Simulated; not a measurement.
**A decomposition energy, worked out: In2SbAs**

All numbers below come from DFT PBE, scalar-relativistic, plane waves, PAW. Settings: cutoff 420 eV, Γ-centred meshes spaced at most about 0.3 Å⁻¹, and about 0.25 Å⁻¹ or finer for metals (2π included), Gaussian smearing. No spin polarisation.

The zero of energy is the elements' standard structures at the same level; no fitted shifts are applied.

Temperature and zero-point effects are left out. Spin–orbit coupling, which can matter for Sb, is left out. The reference form of As is held partly by dispersion forces, which this level lacks.

A trial structure of In2SbAs (reached from: As/Sb ordered on a cell of InSb; relaxed: space group Pmm2 (No. 25), a = 5.508 Å, b = 5.780 Å, c = 3.259 Å) has a formation energy of 0.045 eV/atom. At its composition the lowest mixture among the elements and 9 reference phases computed alike (others may be missing) consists of these:

```json
{"phase": "InAs (F-43m)", "source": "COD", "ΔE_f (eV/atom)": "-0.244"}
{"phase": "InSb (F-43m)", "source": "COD", "ΔE_f (eV/atom)": "-0.128"}
```

Question: Write the balanced decomposition and find its energy per atom, per formula unit and per mole of formula units.

Answer: Balancing In, Sb and As gives In2SbAs → InAs + InSb. The left side holds 4 atoms, and the products take 2/4 (InAs) and 2/4 (InSb) of them. The mixture therefore lies at 2/4 × (-0.244) + 2/4 × (-0.128) = -0.186 eV/atom. The reaction energy is -0.186 − (0.045) = -0.231 eV/atom. Times 4 atoms that is -0.924 eV per In2SbAs, and times 96.485 it is -89 kJ per mole of In2SbAs. Decomposition is downhill, so the trial structure is unstable against this mixture.
